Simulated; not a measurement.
Method: DFT PBE, scalar-relativistic, plane waves, PAW. All cells share a 420 eV cutoff and Γ-centred k meshes spaced at most about 0.3 Å⁻¹ (about 0.25 or finer for metals, 2π included). No spin polarisation.

These are static total energies at zero pressure.

Compare these two cells of SiP5, each relaxed at this level.

A.

```xyz
12
Lattice="5.8489 0.0000 0.0000 -2.9244 5.0653 0.0000 0.0000 0.0000 8.6735" Properties=species:S:1:pos:R:3 pbc="T T T"
Si    0.0000    0.0000    1.3479
Si    0.0000    0.0000    7.3257
P     0.0000    3.3768    7.1321
P    -1.9587    3.3926    6.0232
P     2.9244    1.6884    7.1321
P     3.9174    0.0000    6.0232
P     0.9657    1.6727    6.0232
P     0.0000    3.3768    1.5414
P    -0.9657    1.6727    2.6503
P     2.9244    1.6884    1.5414
P     1.9587    3.3926    2.6503
P     1.9314    0.0000    2.6503
```

B.

```xyz
6
Lattice="3.4514 0.0000 0.0000 -1.7257 2.9890 0.0000 0.0000 0.0000 9.8083" Properties=species:S:1:pos:R:3 pbc="T T T"
Si    0.0000    0.0000    2.3143
P     0.0000    1.9927    4.2818
P     1.7257    0.9963    5.4644
P     1.7257    0.9963    1.2210
P     0.0000    0.0000    7.4858
P     0.0000    1.9927    8.6575
```

Problem. Which form is favoured at zero pressure, and by what margin per atom?

Solution. B is lower, by 34 meV/atom. A has space group P-31m (No. 162), 21.4 Å³/atom and no gap on its mesh; B has space group P3m1 (No. 156), 16.9 Å³/atom and no gap. Counting P atoms around Si (those within 1.25 times the shortest such distance or 1.15 times the sum of covalent radii, 1.27 where that leaves under three; a plus sign parts nearer from farther groups), A has Si 3 and B has Si 3+3. A and B both hold P–P nets. Even the lower one lies +0.03 eV/atom against the reference forms of the elements (uncorrected), so neither is stable at this level. Both come from invented guesses. The lowest form computed isn't among them: it has space group P-3m1 (No. 164), 21.6 Å³/atom and lies 56 meV/atom below the best shown.

Weakly bound directions are ill-defined at this level, which has no dispersion term (P-31m, P3m1), and this can change margins and order among such cells. In P3m1 an odd number of electrons in the primitive cell allows no gap without spin; a larger cell or a magnetic state could open one. Cells relaxed within their symmetry can be saddle points. Some candidate types were left out of the draw beforehand, so a known form may be missing.
